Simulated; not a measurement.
Here is an unrelaxed guess for Pd3PtSe8.

Space group P-3m1 (No. 164). a = 7.506 Å, b = 7.506 Å, c = 5.876 Å, α = 90.00°, β = 90.00°, γ = 120.00°
| atom | site | symmetry | x | y | z |
| --- | --- | --- | --- | --- | --- |
| Pd | 3e | .2/m. | 0.5000 | 0.0000 | 0.0000 |
| Pt | 1a | -3m. | 0.0000 | 0.0000 | 0.0000 |
| Se | 6i | .m. | 0.8333 | 0.1667 | 0.7746 |
| Se | 2d | 3m. | 0.3333 | 0.6667 | 0.7746 |

Theory: DFT PBE, scalar-relativistic, plane waves, PAW. Settings: cutoff 420 eV, Γ-centred mesh 3×3×4 on the computed 12-atom cell, Gaussian smearing of 0.10 eV; no spin polarisation.

The zero of energy is the elements' standard structures at the same level; no fitted shifts are applied.

Task: Estimate its pressure, forces and energy as it stands.

Result: The pressure is -1.0 GPa (the mean over three directions, positive in compression), the largest force is 0.18 eV/Å, and the energy is −0.29 eV/atom against the elements. The shortest distance is 2.54 Å.

Task: Is it a good guess?

Result: A fair one: relaxing gains under 0.1 eV/atom (the start's value is from the coarse mesh, so the gain is rough) in 16 ionic steps and ends at −0.30 eV/atom on the finer mesh. The symmetry stays P-3m1 (No. 164). The volume per atom shrinks by 12.6 %, from 23.9 to 20.9 Å³. The shortest distance goes from 2.54 Å (Pd–Se and Pt–Se) to 2.53 Å (Pd–Se and Pt–Se). The ratio c/a of the conventional cell changes by a factor of 0.84. Conventional cell: a = 7.601 Å, c = 5.008 Å. Pd has 6 Se at 2.53–2.56 Å; Pt has 6 Se at 2.53 Å; Se on a site of symmetry m is surrounded by 1 Pt at 2.53 Å and 2 Pd at 2.56 Å; 1 more site not described.

The last run used a 6×6×8 mesh (in the run's order of axes) for its 12-atom cell and Gaussian smearing of 0.10 eV. Weakly bound directions are ill-defined at this level, which has no dispersion term. These runs have no spin–orbit coupling, which can matter for Pt. The reference form of Se is held partly by dispersion forces, which this level lacks. The relaxation can't lower the symmetry of the start, and the grade says only how near the guess is to its own end. A structure relaxed within its symmetry needn't be a true minimum.

Wall-clock times with 12 atoms in the input, where recorded: PBE single point, 31 s; PBE cell relaxation (2 runs), 6.6 to 27 min each. They ran on one thread of AMD EPYC (Zen 3). Launch command: `dft run input.yaml --threads 1 --pin off --max-ram 2560MiB --backend cpu --events-out ev --progress --plain --runs-dir out`. Each time covers all that its run computed. The hosts were shared with other jobs. The program was a development build.
